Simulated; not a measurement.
## Relaxing Se3Br

All numbers below come from DFT PBE, scalar-relativistic, plane waves, PAW. Cutoff 420 eV, Γ-centred k mesh, Gaussian smearing, no spin polarisation in the final step.

The start puts Se3Br on the A15 structure type (Pm-3n, No. 223), with Br in place of Si, Se in place of Cr, at a guessed volume.

```
CELL_PARAMETERS angstrom
6.29920 0.00000 0.00000
0.00000 6.29920 0.00000
0.00000 0.00000 6.29920
ATOMIC_POSITIONS crystal
Se 0.00000 0.50000 0.25000
Se 0.00000 0.50000 0.75000
Se 0.25000 0.00000 0.50000
Se 0.75000 0.00000 0.50000
Se 0.50000 0.75000 0.00000
Se 0.50000 0.25000 0.00000
Br 0.00000 0.00000 0.00000
Br 0.50000 0.50000 0.50000
```

Cell and atoms relax at zero pressure; the relaxation can't lower the symmetry of the start. After a coarse first stage the cell is made exact in the group found at 0.06 Å.

Formation energies are uncorrected and refer to the elements' standard structures at the same level.

(1) Which crystal results?

(2) What are its volume, energy, density and gap?

## Answers

(1) It keeps Pm-3n (No. 223). The result still has the A15 structure. Conventional cell: a = 5.624 Å. Se is coordinated by 2 Se at 2.81 Å, 4 Br at 3.14 Å and 8 Se at 3.44 Å; Br is coordinated by 12 Se at 3.14 Å.

```
Se Br
1.0
     5.62371    0.00000    0.00000
     0.00000    5.62371    0.00000
     0.00000    0.00000    5.62371
Se Br
6 2
Direct
  0.00000 0.50000 0.25000
  0.00000 0.50000 0.75000
  0.25000 0.00000 0.50000
  0.75000 0.00000 0.50000
  0.50000 0.75000 0.00000
  0.50000 0.25000 0.00000
  0.00000 0.00000 0.00000
  0.50000 0.50000 0.50000
```

(2) The volume per atom is 22.23 Å³, the density is 5.92 g/cm³ and the energy over the elements is 0.88 eV/atom. The gap on the 8×8×8 mesh is 0 eV (a metal).

The final run used a 8×8×8 mesh on its 8-atom cell and 0.10 eV smearing. For metals, differences of a few meV/atom aren't resolved. A structure relaxed within its symmetry needn't be a true minimum. The steps took roughly 3 core-minutes in all.